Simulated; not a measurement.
All numbers below come from DFT PBE, scalar-relativistic, plane waves, PAW. All cells share a 420 eV cutoff and Γ-centred k meshes spaced at most about 0.3 Å⁻¹ (about 0.25 or finer for metals, 2π included). No spin polarisation in the final relaxations.

All energies are static (0 K, no zero-point motion). All come from trial cells, and lower structures may exist.

Question: Order these relaxed structures of Ti2AlN3 by energy, lowest first, with the energy over the lowest of them.
A.

```cif
data_structure
_symmetry_space_group_name_H-M 'P3m1'
_symmetry_Int_Tables_number 156
_cell_length_a 3.1913
_cell_length_b 3.1913
_cell_length_c 7.9550
_cell_angle_alpha 90.000
_cell_angle_beta 90.000
_cell_angle_gamma 120.000
_cell_volume 70.16
loop_
_atom_site_label
_atom_site_type_symbol
_atom_site_symmetry_multiplicity
_atom_site_Wyckoff_symbol
_atom_site_fract_x
_atom_site_fract_y
_atom_site_fract_z
_atom_site_occupancy
Ti1 Ti 1 a 0.00000 0.00000 0.00144 1
Ti2 Ti 1 c 0.66667 0.33333 0.33648 1
Al1 Al 1 b 0.33333 0.66667 0.66282 1
N1 N 1 b 0.33333 0.66667 0.90562 1
N2 N 1 c 0.66667 0.33333 0.59261 1
N3 N 1 a 0.00000 0.00000 0.25103 1
```

B.

```cif
data_structure
_symmetry_space_group_name_H-M 'P-3m1'
_symmetry_Int_Tables_number 164
_cell_length_a 2.9606
_cell_length_b 2.9606
_cell_length_c 7.3131
_cell_angle_alpha 90.000
_cell_angle_beta 90.000
_cell_angle_gamma 120.000
_cell_volume 55.51
loop_
_atom_site_label
_atom_site_type_symbol
_atom_site_symmetry_multiplicity
_atom_site_Wyckoff_symbol
_atom_site_fract_x
_atom_site_fract_y
_atom_site_fract_z
_atom_site_occupancy
Ti1 Ti 2 d 0.33333 0.66667 0.16127 1
Al1 Al 1 b 0.00000 0.00000 0.50000 1
N1 N 2 d 0.66667 0.33333 0.34434 1
N2 N 1 a 0.00000 0.00000 0.00000 1
```

Answer: B (0 meV/atom), A (190 meV/atom). Forms: B Ti and Al ordered on rock salt sites, P-3m1; A Ti and Al ordered on zinc blende sites, P3m1. Counting N atoms around Al and Ti (those within 1.25 times the shortest such distance or 1.15 times the sum of covalent radii): B has Ti 6, Al 6; A has Ti 4, Al 4.

Cells relaxed within their symmetry can be saddle points. Some candidate types were left out of the draw beforehand, so a known form may be missing.

Of two of the runs behind this (PBE cell relaxation; inputs of 6 atoms), the shorter took 45 s of wall time and the longer 80 s, on one thread of Intel Xeon at 2.7 GHz. Launch command: `dft run input.yaml --threads 1 --pin off --max-ram 2560MiB --backend cpu --events-out ev --progress --plain --runs-dir out`. The hosts were shared with other jobs. The program was a development build.
